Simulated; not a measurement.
An ordered 8-atom cell of In₄SbN₃ on the wurtzite lattice (Pm), relaxed with r2SCAN. It is monoclinic, Pm (No. 6); a = 6.263 Å, b = 3.645 Å, c = 6.794 Å, β = 91.2° in the conventional setting, 19.38 Å³ an atom. N is surrounded by 4 In at 2.19–2.36 Å; N is surrounded by 4 In at 2.15–2.30 Å; N is surrounded by 4 In at 2.12–2.27 Å; Sb is surrounded by 4 In at 2.71–2.75 Å; In is surrounded by 3 N at 2.19–2.20 Å and 1 Sb at 2.71 Å; In is surrounded by 2 N at 2.12–2.15 Å and 2 Sb at 2.72 Å; In is surrounded by 4 N at 2.26–2.30 Å; In is surrounded by 3 N at 2.25–2.36 Å and 1 Sb at 2.75 Å.

```
N Sb In
1.0
     6.26214    0.00000    0.06784
     0.00000    3.64538    0.00000
     0.07216    0.00000    6.79333
N Sb In
3 1 4
Direct
  0.99007 0.00000 0.31916
  0.00050 0.50000 0.85465
  0.49331 0.50000 0.16890
  0.52166 0.00000 0.64404
  0.33925 0.00000 0.28558
  0.34003 0.50000 0.89313
  0.85511 0.50000 0.16867
  0.96008 0.00000 0.66588
```

The questions ask for values computed with an electronic-structure code on this geometry. The calculation is non-magnetic, and the structure need not be a phase that has been made.

**Question.** Is there a gap with PBE, and of what kind?

**Answer.** PBE gives no gap: the lowest nominally empty band dips 1.13 eV below the top of the last filled one (its bottom at Γ–Z (0.30 of the way from Γ), the top at A), so the cell is a metal or semimetal at this level.

**Question.** Estimate the gap with PBE+SOC on 4×8×4.

**Answer.** With PBE+SOC the bands overlap by 1.13 eV (counted from 1, band 82 peaks at A and band 83 bottoms out at Γ–Z (0.30 of the way from Γ)): no gap.

**Question.** What does r2SCAN give for the gap (4×8×4 mesh)?

**Answer.** r2SCAN gives no gap: the lowest nominally empty band dips 1.24 eV below the top of the last filled one (its bottom at Γ–Z (0.30 of the way from Γ), the top at A), so the cell is a metal or semimetal at this level.

Only the levels marked +SOC include spin-orbit coupling.

Where an edge lies off the special points, it is a point of the mesh or the k point where a search put PBE's edge or least direct gap, reused for the other functionals, whose own edges may lie a little apart.

Time and hardware: 5 timed runs behind this (inputs of 8 atoms) took 24 s to 2.1 min of wall time each (median 1.7 min), on 4 threads of Arm Neoverse V2. For example: PBE band structure, 24 s; r2SCAN single point, 35 s; r2SCAN relaxation, 1.7 min; PBE relaxation, 2.1 min. Launch command: `dft run input.yaml --threads 4 --pin off --max-ram 6451MiB --backend cpu --events-out ev --progress --plain --runs-dir out`. The times give a sense of scale, and aren't a controlled comparison. The hosts were shared with other jobs. The program was a development build.
